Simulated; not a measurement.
Method: DFT PBE, scalar-relativistic, plane waves, PAW. All cells share a 420 eV cutoff and Γ-centred k meshes spaced at most about 0.3 Å⁻¹ (about 0.25 or finer for metals, 2π included). No spin polarisation.

All energies are static (0 K, no zero-point motion).

Two relaxed structures of Sb2O:

A.

Space group P4/mmm (No. 123). a = 4.458 Å, b = 4.458 Å, c = 3.051 Å, α = 90.00°, β = 90.00°, γ = 90.00°
```json
{"atom": "Sb", "site": "2f", "symmetry": "mmm.", "x": "0.5000", "y": "0.0000", "z": "0.0000"}
{"atom": "O", "site": "1b", "symmetry": "4/mmm", "x": "0.0000", "y": "0.0000", "z": "0.5000"}
```

B.

Space group P4/mmm (No. 123). a = 3.168 Å, b = 3.168 Å, c = 6.224 Å, α = 90.00°, β = 90.00°, γ = 90.00°
```csv
atom,site,symmetry,x,y,z
Sb,2h,4mm,0.5000,0.5000,0.2360
O,1a,4/mmm,0.0000,0.0000,0.0000
```

Question: Which would you expect to be lower, and how large is the difference?

Answer: A is lower, by 89 meV/atom. A has space group P4/mmm (No. 123), 20.2 Å³/atom and no gap on its mesh; B has space group P4/mmm (No. 123), 20.8 Å³/atom and no gap. A holds Sb–Sb bonds in all directions (shortest 3.05 Å); B holds Sb–Sb pairs (shortest 2.94 Å). Even the lower one lies +0.05 eV/atom against the reference forms of the elements (uncorrected), a margin that errors in the energy of the gaseous reference can exceed. In A, Sb is surrounded by 4 O at 2.70 Å and 6 Sb at 3.05–3.15 Å; O is surrounded by 8 Sb at 2.70 Å and 2 O at 3.05 Å. In B, around Sb lie 4 O at 2.68 Å, 1 Sb at 2.94 Å and 5 Sb at 3.17–3.29 Å; around O lie 8 Sb at 2.68 Å and 4 O at 3.17 Å. Both come from invented guesses. The lowest form computed isn't among them: it has space group P4_2/mnm (No. 136), 22.4 Å³/atom and lies 261 meV/atom below the best shown.

These runs have no spin–orbit coupling, which can matter for Sb. Cells relaxed within their symmetry can be saddle points. Some candidate types were left out of the draw beforehand, so a known form may be missing.
